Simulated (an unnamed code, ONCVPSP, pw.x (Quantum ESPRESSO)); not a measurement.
## Li (Z = 3): does the ONCV potential hold in the solid?

ONCVPSP 4.0.1 input, shortened (lines: element, Z, core and valence counts, functional; n l f; lmax; l rc ep ncon nbas qcut; lloc lpopt rc5 dvloc0; l nproj debl; icmod fcfact rcfact), PBE, scalar-relativistic:

```
  Li 3.00    0    2        4      upf
    1    0    2.00
    2    0    0.75
    1
    0    0.90    0.00    4    7   12.30
    1    0.70    0.06    3    7   12.60
    4    5    0.65    4.00
    0    2    0.60
    1    1    2.50
    0    0.00    0.00
```

Atomic tests: cutoffs needed: 57 Ha and 68 Ha (the cutoffs (Ha) at which the residual kinetic energy of the hardest occupied pseudo-wave falls to 1 and 0.1 mHa per electron); ghost test: no bound ghost flagged; no localised positive-energy state flagged; largest excitation error: +0.2 meV (all-electron minus pseudo) for 1s2 2s0 2p1, out of 4 test configurations.

Crystal test: sc Li in pw.x 7.5, no spin, 12³ k-points, Fermi–Dirac smearing 0.01 Ry, cutoffs 160/640 Ry. The reference is all-electron LAPW (unnamed code) with the same functional, mesh and smearing; V0 and B0 come from Birch–Murnaghan fits to the pressures at five volumes. Errors are pseudo minus all-electron; Δ is the rms difference of the E(V) curves that follow from these fits, minima aligned, over ±6 % about the mean V0. Mesh and smearing are coarse, so the numbers serve the comparison and aren't converged zero-temperature values; the lattice is a test structure that the element need not adopt.

All-electron: a0 = 2.736 Å (V0 = 20.48 Å³/atom), B0 = 12.1 GPa.

Task: How far does the potential miss the all-electron equation of state?

Result: mean pressure error (GPa): -0.00; a0 (Å): 2.736; a0 error (%): -0.01; B0 error (%): +0.1; Δ (meV/atom): 0.0.

```csv
V (Å³/atom),P all-electron (GPa),P pseudo (GPa)
19.559,0.60,0.60
20.073,0.25,0.25
20.588,-0.06,-0.07
21.103,-0.34,-0.35
21.617,-0.60,-0.60
```

Task: At the middle volume, how do free energy and pressure move when the wave cutoff is lowered (ecutrho kept at four times it)?

Result:

| cutoff (Ry) | shift of F (meV/atom) | shift of P (GPa) |
| --- | --- | --- |
| 72 | +1595.0 | -39.10 |
| 96 | +283.8 | -11.23 |
| 128 | +13.0 | -1.03 |

Input at the middle volume:

```
&control
  calculation='scf', prefix='x', pseudo_dir='./', outdir='./tmp', tstress=.true., disk_io='low'
/
&system
  ibrav=0, nat=1, ntyp=1, ecutwfc=160, ecutrho=640, nbnd=8,
  occupations='smearing', smearing='fd', degauss=0.01
/
&electrons
  conv_thr=1e-09, mixing_beta=0.4, electron_maxstep=70
/
ATOMIC_SPECIES
Li 1.0 Li.UPF
CELL_PARAMETERS angstrom
  2.74076239 0.00000000 0.00000000
  0.00000000 2.74076239 0.00000000
  0.00000000 0.00000000 2.74076239
ATOMIC_POSITIONS crystal
Li 0.0000 0.0000 0.0000
K_POINTS automatic
12 12 12 0 0 0
```

```bash
pw.x < Li.scf.in > Li.scf.out
```

Lines of the output:

```
Message from routine setup:
     using ibrav=0 with symmetry is DISCOURAGED, use correct ibrav instead
     lattice parameter (alat)  =       5.1793  a.u.
     unit-cell volume          =     138.9347 (a.u.)^3
     number of electrons       =         3.00
     number of Kohn-Sham states=            8
     kinetic-energy cutoff     =     160.0000  Ry
     charge density cutoff     =     640.0000  Ry
     scf convergence threshold =      1.0E-09
     Exchange-correlation= PBE
     number of k points=    84  Fermi-Dirac smearing, width (Ry)=  0.0100
     iteration #  1     ecut=   160.00 Ry     beta= 0.40
     total energy              =     -14.86742267 Ry
     estimated scf accuracy    <       0.06082497 Ry
     iteration #  2     ecut=   160.00 Ry     beta= 0.40
     total energy              =     -14.85657945 Ry
     estimated scf accuracy    <       0.01615115 Ry
     iteration #  3     ecut=   160.00 Ry     beta= 0.40
     total energy              =     -14.85852944 Ry
     estimated scf accuracy    <       0.00012409 Ry
     iteration #  4     ecut=   160.00 Ry     beta= 0.40
     total energy              =     -14.85853826 Ry
     estimated scf accuracy    <       0.00000135 Ry
     iteration #  5     ecut=   160.00 Ry     beta= 0.40
     total energy              =     -14.85853852 Ry
     estimated scf accuracy    <       0.00000020 Ry
     iteration #  6     ecut=   160.00 Ry     beta= 0.40
     the Fermi energy is     0.8339 ev
!    total energy              =     -14.85853853 Ry
     estimated scf accuracy    <          7.5E-10 Ry
     smearing contrib. (-TS)   =      -0.00187923 Ry
     The total energy is F=E-TS. E is the sum of the following terms:
     one-electron contribution =     -10.47876245 Ry
     hartree contribution      =       4.15501535 Ry
     xc contribution           =      -3.60256926 Ry
     ewald contribution        =      -4.93034294 Ry
     convergence has been achieved in   6 iterations
          total   stress  (Ry/bohr**3)                   (kbar)     P=       -0.65
```

The run at the middle volume (84 k-points, 6 iterations) took about 16 s on one core of a shared host (Intel(R) Xeon(R) 6975P-C, 192 threads, 378 GiB, load 60).
